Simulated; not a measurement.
# YRh (CsCl type): the equilibrium volume

Aim: the volume at which the pressure of YRh (CsCl type) vanishes.

Computed with an electronic-structure code (DFT PBE, scalar-relativistic, plane waves, PAW, unless a step's input says otherwise).

## 1. The starting structure

The structure is cubic, space group Pm-3m (No. 221). The conventional cell has a = 3.418 Å, b = 3.418 Å, c = 3.418 Å, α = 90.00°, β = 90.00°, γ = 90.00°. Y (site symmetry m-3m) is surrounded by 8 Rh at 2.96 Å. Rh (site symmetry m-3m) has 8 Y at 2.96 Å as nearest neighbours.

As a file:

```cif
data_structure
_symmetry_space_group_name_H-M 'Pm-3m'
_symmetry_Int_Tables_number 221
_cell_length_a 3.4183
_cell_length_b 3.4183
_cell_length_c 3.4183
_cell_angle_alpha 90.000
_cell_angle_beta 90.000
_cell_angle_gamma 90.000
_cell_volume 39.94
loop_
_atom_site_label
_atom_site_type_symbol
_atom_site_symmetry_multiplicity
_atom_site_Wyckoff_symbol
_atom_site_fract_x
_atom_site_fract_y
_atom_site_fract_z
_atom_site_occupancy
Y1 Y 1 a 0.00000 0.00000 0.00000 1
Rh1 Rh 1 b 0.50000 0.50000 0.50000 1
```

## 2. At the starting volume

Input file input.yaml:

```yaml
crystal:
  lattice:
    - [3.4183172872, 0.0, 0.0]
    - [0.0, 3.4183172872, 0.0]
    - [0.0, 0.0, 3.4183172872]
  atoms:
    - { symbol: "Y", position: [0.0, 0.0, 0.0] }
    - { symbol: Rh, position: [0.5, 0.5, 0.5] }
basis:
  ecutwfc: 420
  ecutrho_ratio: 4
kpoints:
  mp_grid: { grid: [10, 10, 10] }
hamiltonian:
  xc: pbe
scf:
  occupations: { method: gaussian, width: 0.05 }
output:
  forces: true
  stress: true
  eigenvalues: true
```

The run is started by

```console
$ dft run input.yaml --threads 8 --pin off --max-ram 15360MiB --backend cpu --events-out ev --progress --plain --runs-dir out
```

What it wrote:

```text
Warning: RAYON_NUM_THREADS=8 ignored (pool sized by the plan → 8); use --threads N
Engine: dft, x86_64-unknown-linux-gnu
Pseudopotentials: kind: paw
Pseudopotential: Y, paw, valence charge 11, recommended cutoff 420 eV (normal), Y.paw
Pseudopotential: Rh, paw, valence charge 17, recommended cutoff 420 eV (normal), Rh.paw
Functional definition: PBE
  parameter kappa = 0.804
  parameter beta = 0.06672455060314922
  exchange = pbe_x(kappa = kappa, mu = beta*pi^2/3)
  correlation = pbe_c(beta = beta)
Crystal: 2 atoms, lattice volume = 39.943 Å³
Basis set: ecut = 420 eV, 751 PW (Γ), exchange–correlation on 48×48×48 points (8 copies of the dense FFT grid, shifted against one another)
Bands: 18, of which v1, the nominal top of the filled ones, is band 14 counted from 1 (13 counted from 0)
Symmetry: 48 space group operations
Space group: Pm-3m (ITA 221), of the structure as read, at distance tolerance 3.4e-5 Å
k-points: 56 of 1000
Non-local potential: Y, projectors of the file, l = 0: 3, l = 1: 2, l = 2: 2, l = 3: 1
Non-local potential: Rh, projectors of the file, l = 0: 3, l = 1: 2, l = 2: 2, l = 3: 1
PAW form: soft (Blöchl's): semilocal exchange-correlation on the pseudo side does not see the compensation charge
PAW one-centre angular grid: Y, 590 points (default); XC on 64 Gauss nodes
PAW one-centre angular grid: Rh, 590 points (default); XC on 64 Gauss nodes
Initial density: superposition of atomic densities (neutral atoms: chi_scale 0, normalization atom), corrected by the library's trained network
Initial wavefunctions: pseudopotential atomic-orbital guess
Functional: x = pbe(κ = 0.804, μ = 0.2195149727645171), c = pbe(β = 0.06672455060314922)
SCF iter   1: F=—  HF=-10253.205479 eV  |F-HF|=—  |Δ(HF+E_count)|=         —  Δρ=2.71e-3  dr2=3.94e-3  ethr=1.77e-3  ⟨swp⟩=4.9  Hψ=4200  notcnv=0
preconditioner: auto → none  [metal: Δε(μ)=0.029 eV  Ē_g=11.456 eV  σ=0.050 eV  W_gap=0.32  n_scr=6 (ndim 8)  ℏωp=24.9 eV  f_vac=0.000  D(μ)=1.94/eV (n_scr^D=18)  sad-step TF]
SCF iter   2: F=—  HF=-10253.206633 eV  |F-HF|=—  |Δ(HF+E_count)|=   1.15e-3  Δρ=1.74e-3  dr2=2.04e-3  ethr=1.41e-5  ⟨swp⟩=2.0  Hψ=1731  notcnv=0
SCF iter   3: F=—  HF=-10253.206373 eV  |F-HF|=—  |Δ(HF+E_count)|=   2.60e-4  Δρ=3.27e-4  dr2=1.72e-5  ethr=7.29e-6  ⟨swp⟩=2.0  Hψ=1132  notcnv=0
SCF iter   4: F=—  HF=-10253.206385 eV  |F-HF|=—  |Δ(HF+E_count)|=   1.28e-5  Δρ=1.15e-4  dr2=2.90e-6  ethr=6.13e-8  ⟨swp⟩=2.0  Hψ=1794  notcnv=0
iter 5 did not close the SCF: its close was put off for the readings that it lacked (scf_convergence_deferred on its scf_iter line)
SCF iter   5: F=-10253.206385 eV  HF=-10253.206385 eV  |F-HF|=6.85e-9  |Δ(HF+E_count)|=   5.79e-8  Δρ=1.33e-5  dr2=5.23e-8  ethr=1.04e-8  ⟨swp⟩=2.6  Hψ=1532  notcnv=0
SCF iter   6: F=-10253.206385 eV  HF=-10253.206385 eV  |F-HF|=3.61e-9  |Δ(HF+E_count)|=   1.27e-8  Δρ=2.83e-6  dr2=5.03e-9  ethr=1.87e-10  ⟨swp⟩=2.0  Hψ=3347  notcnv=0
SCF 1 converged in 6 iterations: F = -10253.206385 eV  dr2 = 5.03e-9
SCF converged after 6 iterations
Free energy (F): -10253.206385 eV
Harris-Foulkes:  -10253.206385 eV  (|F-HF|=3.61e-9)
Internal energy: -10253.203965 eV  (E = F + TS)
E sigma→0 (E₀):  -10253.205175 eV
Entropy (-TS):   -0.002420 eV (-1.210 meV/atom)
Fermi energy:    15.473916 eV
--- Per-component energies (eV) ---
  E_band       = -244.045775
  E_kinetic    = 882.262623
  E_local      = -2573.687112  (includes V_loc(G=0)·N_el)
  E_nonlocal   = 407.206794
  E_hartree    = 923.134947
  E_xc         = -396.502464
  E_vxc        = -479.249723  (∫ρ·V_xc dr)
  E_paw        = -6413.724354  (= ΣΔE_a)
  E_vpaw       = -326.851533  (= ΣTr[D̂ρ^β])
  E_aug_tail   = 0.000897  (compensation charges beyond the density's cutoff)
  E_ewald      = -3081.895296
  E_smearing   = -0.002420  (= −TS)
  E_closure    = 0.000000  (closes the sum)
  Σ components = -10253.206385   (vs F -10253.206385, Δ=0.00e0)
--- Forces (eV/Å), atoms counted from 1 ---
  atom   1  Y     -0.00000000    -0.00000000     0.00000000
  atom   2  Rh     0.00000000     0.00000000     0.00000000
  max |Σ_I F_I| component: 1.16e-28 eV/Å
--- Stress (GPa, compression-positive) ---
        1.399045       0.000000       0.000000
        0.000000       1.399045       0.000000
        0.000000       0.000000       1.399045
  P = ⅓ Tr σ = 1.3990 GPa (13.990 kbar)
--- Band table (eV; the first three rows and the last of 56) ---
  k-point 0: bands = ["-62.5239", "-30.4338", "-30.4338", "-30.4338", "-26.6832", "-6.5062", "-6.5062", "-6.5062", "9.6332", "11.6302", "11.6302", "13.8152", "13.8152", "13.8152", "17.6824", "17.6824", "21.3312", "21.3312"]
  k-point 1: bands = ["-62.5238", "-30.4373", "-30.4336", "-30.4336", "-26.6781", "-6.5601", "-6.5034", "-6.5034", "9.8222", "11.7014", "11.7541", "13.7965", "13.7965", "13.8442", "17.5304", "17.7311", "20.5797", "20.5797"]
  k-point 2: bands = ["-62.5235", "-30.4463", "-30.4329", "-30.4329", "-26.6648", "-6.6984", "-6.4960", "-6.4960", "10.3587", "11.9036", "12.0832", "13.7521", "13.7521", "13.9223", "17.1216", "17.7414", "19.4843", "19.4843"]
  k-point 55: bands = ["-62.5200", "-30.4570", "-30.4570", "-30.4570", "-26.5608", "-6.9074", "-6.9074", "-6.9074", "13.0606", "13.0606", "13.0606", "14.4940", "14.4940", "14.4940", "14.8389", "14.8389", "20.4260", "22.2615"]
```

Wall time 0.89 s (8 threads of AMD EPYC 9R45 (Zen 5), shared host); peak memory 0.44 GiB.

This gives: volume 19.971 Å³/atom, pressure 1.40 GPa, no gap.

## 3. Stepping to 20.158 Å³/atom

Edit input.yaml of step 2 so:

```diff
@@ -2,5 +2,5 @@
   lattice:
-    - [3.4183172872, 0.0, 0.0]
-    - [0.0, 3.4183172872, 0.0]
-    - [0.0, 0.0, 3.4183172872]
+    - [3.4289119239, 0.0, 0.0]
+    - [0.0, 3.4289119239, 0.0]
+    - [0.0, 0.0, 3.4289119239]
   atoms:
```

The run is started by

```console
$ dft run input.yaml --threads 8 --pin off --max-ram 15360MiB --backend cpu --events-out ev --progress --plain --runs-dir out
```

What it wrote:

```text
Warning: RAYON_NUM_THREADS=8 ignored (pool sized by the plan → 8); use --threads N
[... 9 set-up lines as earlier in the session ...]
Crystal: 2 atoms, lattice volume = 40.315 Å³
Basis set: ecut = 420 eV, 751 PW (Γ), exchange–correlation on 48×48×48 points (8 copies of the dense FFT grid, shifted against one another)
Bands: 18, of which v1, the nominal top of the filled ones, is band 14 counted from 1 (13 counted from 0)
[... 2 set-up lines as earlier in the session ...]
k-points: 56 of 1000
[... 8 set-up lines as earlier in the session ...]
SCF iter   1: F=—  HF=-10253.207553 eV  |F-HF|=—  |Δ(HF+E_count)|=         —  Δρ=2.78e-3  dr2=4.28e-3  ethr=1.77e-3  ⟨swp⟩=4.9  Hψ=4199  notcnv=0
preconditioner: auto → none  [metal: Δε(μ)=0.029 eV  Ē_g=11.427 eV  σ=0.050 eV  W_gap=0.31  n_scr=6 (ndim 8)  ℏωp=24.8 eV  f_vac=0.000  D(μ)=1.95/eV (n_scr^D=18)  sad-step TF]
SCF iter   2: F=—  HF=-10253.208674 eV  |F-HF|=—  |Δ(HF+E_count)|=   1.12e-3  Δρ=1.79e-3  dr2=2.21e-3  ethr=1.53e-5  ⟨swp⟩=2.0  Hψ=1708  notcnv=0
SCF iter   3: F=—  HF=-10253.208397 eV  |F-HF|=—  |Δ(HF+E_count)|=   2.77e-4  Δρ=3.40e-4  dr2=2.05e-5  ethr=7.88e-6  ⟨swp⟩=1.9  Hψ=1113  notcnv=0
SCF iter   4: F=—  HF=-10253.208405 eV  |F-HF|=—  |Δ(HF+E_count)|=   8.30e-6  Δρ=1.20e-4  dr2=3.01e-6  ethr=7.32e-8  ⟨swp⟩=2.1  Hψ=1794  notcnv=0
SCF iter   5: F=—  HF=-10253.208405 eV  |F-HF|=—  |Δ(HF+E_count)|=   2.79e-8  Δρ=2.68e-5  dr2=1.08e-7  ethr=1.07e-8  ⟨swp⟩=2.2  Hψ=1318  notcnv=0
SCF iter   6: F=-10253.208405 eV  HF=-10253.208405 eV  |F-HF|=6.92e-9  |Δ(HF+E_count)|=   1.79e-8  Δρ=4.29e-6  dr2=1.03e-8  ethr=3.57e-10  ⟨swp⟩=3.9  Hψ=2927  notcnv=0
SCF 1 converged in 6 iterations: F = -10253.208405 eV  dr2 = 1.03e-8
SCF converged after 6 iterations
Free energy (F): -10253.208405 eV
Harris-Foulkes:  -10253.208405 eV  (|F-HF|=6.92e-9)
Internal energy: -10253.205971 eV  (E = F + TS)
E sigma→0 (E₀):  -10253.207188 eV
Entropy (-TS):   -0.002435 eV (-1.217 meV/atom)
Fermi energy:    15.297732 eV
--- Per-component energies (eV) ---
  E_band       = -248.572103
  E_kinetic    = 881.794018
  E_local      = -2587.847901  (includes V_loc(G=0)·N_el)
  E_nonlocal   = 407.177567
  E_hartree    = 928.057741
  E_xc         = -396.315377
  E_vxc        = -478.994088  (∫ρ·V_xc dr)
  E_paw        = -6413.700024  (= ΣΔE_a)
  E_vpaw       = -326.819514  (= ΣTr[D̂ρ^β])
  E_aug_tail   = 0.000875  (compensation charges beyond the density's cutoff)
  E_ewald      = -3072.372870
  E_smearing   = -0.002435  (= −TS)
  E_closure    = 0.000000  (closes the sum)
  Σ components = -10253.208405   (vs F -10253.208405, Δ=0.00e0)
--- Forces (eV/Å), atoms counted from 1 ---
  atom   1  Y     -0.00000000     0.00000000    -0.00000000
  atom   2  Rh     0.00000000     0.00000000    -0.00000000
  max |Σ_I F_I| component: 1.04e-28 eV/Å
--- Stress (GPa, compression-positive) ---
        0.345869       0.000000       0.000000
        0.000000       0.345869       0.000000
        0.000000       0.000000       0.345869
  P = ⅓ Tr σ = 0.3459 GPa (3.459 kbar)
--- Band table (eV; the first three rows and the last of 56) ---
  k-point 0: bands = ["-62.6790", "-30.5881", "-30.5881", "-30.5881", "-26.8765", "-6.7018", "-6.7018", "-6.7018", "9.4882", "11.5107", "11.5107", "13.6643", "13.6643", "13.6643", "17.4974", "17.4974", "21.1084", "21.1084"]
  k-point 1: bands = ["-62.6789", "-30.5914", "-30.5878", "-30.5878", "-26.8716", "-6.7539", "-6.6990", "-6.6990", "9.6752", "11.5811", "11.6322", "13.6456", "13.6456", "13.6930", "17.3483", "17.5444", "20.3675", "20.3675"]
  k-point 2: bands = ["-62.6785", "-30.6000", "-30.5872", "-30.5872", "-26.8589", "-6.8877", "-6.6917", "-6.6917", "10.2064", "11.7811", "11.9549", "13.6011", "13.6011", "13.7700", "16.9468", "17.5497", "19.2855", "19.2855"]
  k-point 55: bands = ["-62.6753", "-30.6104", "-30.6104", "-30.6104", "-26.7589", "-7.0905", "-7.0905", "-7.0905", "12.9081", "12.9081", "12.9081", "14.3444", "14.3444", "14.3444", "14.6727", "14.6727", "20.2049", "22.0298"]
```

It took 0.2 s on 8 threads of AMD EPYC 9R45 (Zen 5), shared host; peak memory 0.44 GiB.

In short: volume 20.158 Å³/atom, pressure 0.35 GPa, no gap.

## 4. Stepping to 20.221 Å³/atom

Edit input.yaml of step 3 so:

```diff
@@ -2,5 +2,5 @@
   lattice:
-    - [3.4289119239, 0.0, 0.0]
-    - [0.0, 3.4289119239, 0.0]
-    - [0.0, 0.0, 3.4289119239]
+    - [3.4324975067, 0.0, 0.0]
+    - [0.0, 3.4324975067, 0.0]
+    - [0.0, 0.0, 3.4324975067]
   atoms:
```

The run is started by

```console
$ dft run input.yaml --threads 8 --pin off --max-ram 15360MiB --backend cpu --events-out ev --progress --plain --runs-dir out
```

What it wrote:

```text
Warning: RAYON_NUM_THREADS=8 ignored (pool sized by the plan → 8); use --threads N
[... 9 set-up lines as earlier in the session ...]
Crystal: 2 atoms, lattice volume = 40.442 Å³
Basis set: ecut = 420 eV, 751 PW (Γ), exchange–correlation on 48×48×48 points (8 copies of the dense FFT grid, shifted against one another)
Bands: 18, of which v1, the nominal top of the filled ones, is band 14 counted from 1 (13 counted from 0)
[... 2 set-up lines as earlier in the session ...]
k-points: 56 of 1000
[... 8 set-up lines as earlier in the session ...]
SCF iter   1: F=—  HF=-10253.207698 eV  |F-HF|=—  |Δ(HF+E_count)|=         —  Δρ=2.81e-3  dr2=4.39e-3  ethr=1.77e-3  ⟨swp⟩=4.9  Hψ=4202  notcnv=0
preconditioner: auto → none  [metal: Δε(μ)=0.029 eV  Ē_g=11.417 eV  σ=0.050 eV  W_gap=0.31  n_scr=6 (ndim 8)  ℏωp=24.8 eV  f_vac=0.000  D(μ)=1.95/eV (n_scr^D=18)  sad-step TF]
SCF iter   2: F=—  HF=-10253.208818 eV  |F-HF|=—  |Δ(HF+E_count)|=   1.12e-3  Δρ=1.80e-3  dr2=2.26e-3  ethr=1.57e-5  ⟨swp⟩=2.0  Hψ=1701  notcnv=0
SCF iter   3: F=—  HF=-10253.208534 eV  |F-HF|=—  |Δ(HF+E_count)|=   2.84e-4  Δρ=3.43e-4  dr2=2.13e-5  ethr=8.07e-6  ⟨swp⟩=1.9  Hψ=1113  notcnv=0
SCF iter   4: F=—  HF=-10253.208541 eV  |F-HF|=—  |Δ(HF+E_count)|=   6.82e-6  Δρ=1.21e-4  dr2=3.03e-6  ethr=7.60e-8  ⟨swp⟩=2.1  Hψ=1794  notcnv=0
SCF iter   5: F=—  HF=-10253.208541 eV  |F-HF|=—  |Δ(HF+E_count)|=   4.95e-8  Δρ=3.13e-5  dr2=1.48e-7  ethr=1.08e-8  ⟨swp⟩=2.0  Hψ=1297  notcnv=0
SCF iter   6: F=-10253.208541 eV  HF=-10253.208541 eV  |F-HF|=7.18e-9  |Δ(HF+E_count)|=   1.89e-8  Δρ=5.13e-6  dr2=1.17e-8  ethr=3.57e-10  ⟨swp⟩=4.0  Hψ=2992  notcnv=0
SCF 1 converged in 6 iterations: F = -10253.208541 eV  dr2 = 1.17e-8
SCF converged after 6 iterations
Free energy (F): -10253.208541 eV
Harris-Foulkes:  -10253.208541 eV  (|F-HF|=7.18e-9)
Internal energy: -10253.206101 eV  (E = F + TS)
E sigma→0 (E₀):  -10253.207321 eV
Entropy (-TS):   -0.002440 eV (-1.220 meV/atom)
Fermi energy:    15.238606 eV
--- Per-component energies (eV) ---
  E_band       = -250.092596
  E_kinetic    = 881.637513
  E_local      = -2592.626535  (includes V_loc(G=0)·N_el)
  E_nonlocal   = 407.168371
  E_hartree    = 929.721829
  E_xc         = -396.252553
  E_vxc        = -478.908247  (∫ρ·V_xc dr)
  E_paw        = -6413.692130  (= ΣΔE_a)
  E_vpaw       = -326.809120  (= ΣTr[D̂ρ^β])
  E_aug_tail   = 0.000877  (compensation charges beyond the density's cutoff)
  E_ewald      = -3069.163473
  E_smearing   = -0.002440  (= −TS)
  E_closure    = -0.000000  (closes the sum)
  Σ components = -10253.208541   (vs F -10253.208541, Δ=0.00e0)
--- Forces (eV/Å), atoms counted from 1 ---
  atom   1  Y     -0.00000000     0.00000000    -0.00000000
  atom   2  Rh     0.00000000    -0.00000000    -0.00000000
  max |Σ_I F_I| component: 6.42e-29 eV/Å
--- Stress (GPa, compression-positive) ---
       -0.000399       0.000000       0.000000
        0.000000      -0.000399       0.000000
        0.000000       0.000000      -0.000399
  P = ⅓ Tr σ = -0.0004 GPa (-0.004 kbar)
--- Band table (eV; the first three rows and the last of 56) ---
  k-point 0: bands = ["-62.7310", "-30.6398", "-30.6398", "-30.6398", "-26.9415", "-6.7675", "-6.7675", "-6.7675", "9.4396", "11.4705", "11.4705", "13.6137", "13.6137", "13.6137", "17.4352", "17.4352", "21.0336", "21.0336"]
  k-point 1: bands = ["-62.7309", "-30.6431", "-30.6396", "-30.6396", "-26.9367", "-6.8190", "-6.7648", "-6.7648", "9.6260", "11.5407", "11.5913", "13.5950", "13.5950", "13.6422", "17.2871", "17.4817", "20.2963", "20.2963"]
  k-point 2: bands = ["-62.7306", "-30.6516", "-30.6390", "-30.6390", "-26.9242", "-6.9514", "-6.7575", "-6.7575", "10.1554", "11.7399", "11.9118", "13.5504", "13.5504", "13.7188", "16.8881", "17.4853", "19.2187", "19.2187"]
  k-point 55: bands = ["-62.7274", "-30.6619", "-30.6619", "-30.6619", "-26.8255", "-7.1522", "-7.1522", "-7.1522", "12.8569", "12.8569", "12.8569", "14.2942", "14.2942", "14.2942", "14.6169", "14.6169", "20.1307", "21.9520"]
```

Run time: 0.2 s. Hardware: 8 threads of AMD EPYC 9R45 (Zen 5), shared host; peak memory 0.43 GiB.

In short: volume 20.221 Å³/atom, pressure 0.00 GPa, metallic.

## 5. Pressure against volume so far

| step | level | mesh | relaxed | volume (Å³/atom) | pressure (GPa) |
| --- | --- | --- | --- | --- | --- |
| 2 | PBE | 10×10×10 | nothing | 19.971 | 1.40 |
| 3 | PBE | 10×10×10 | nothing | 20.158 | 0.35 |
| 4 | PBE | 10×10×10 | nothing | 20.221 | 0.00 |

The cell before and after:

| cell as typed | before | after | change |
| --- | --- | --- | --- |
| a (Å) | 3.418 | 3.432 | +0.4 % |
| b (Å) | 3.418 | 3.432 | +0.4 % |
| c (Å) | 3.418 | 3.432 | +0.4 % |
| volume (Å³/atom) | 19.971 | 20.221 | +1.2 % |
| shortest distance (Å) | 2.960 | 2.973 | +0.4 % |
| space group | Pm-3m | Pm-3m | same |

## 6. Outcome

```
         quantity                                                                      value
           volume                                                             20.221 Å³/atom
         pressure                                                                   0.00 GPa
conventional cell  a = 3.432 Å, b = 3.432 Å, c = 3.432 Å, α = 90.00°, β = 90.00°, γ = 90.00°
  gap on the mesh                                                               none (metal)
```

In words: Over the 3 runs shown the cell moved from 19.97 to 20.22 Å³/atom, a change of +1.2 %, where the pressure is zero within 0.01 GPa.
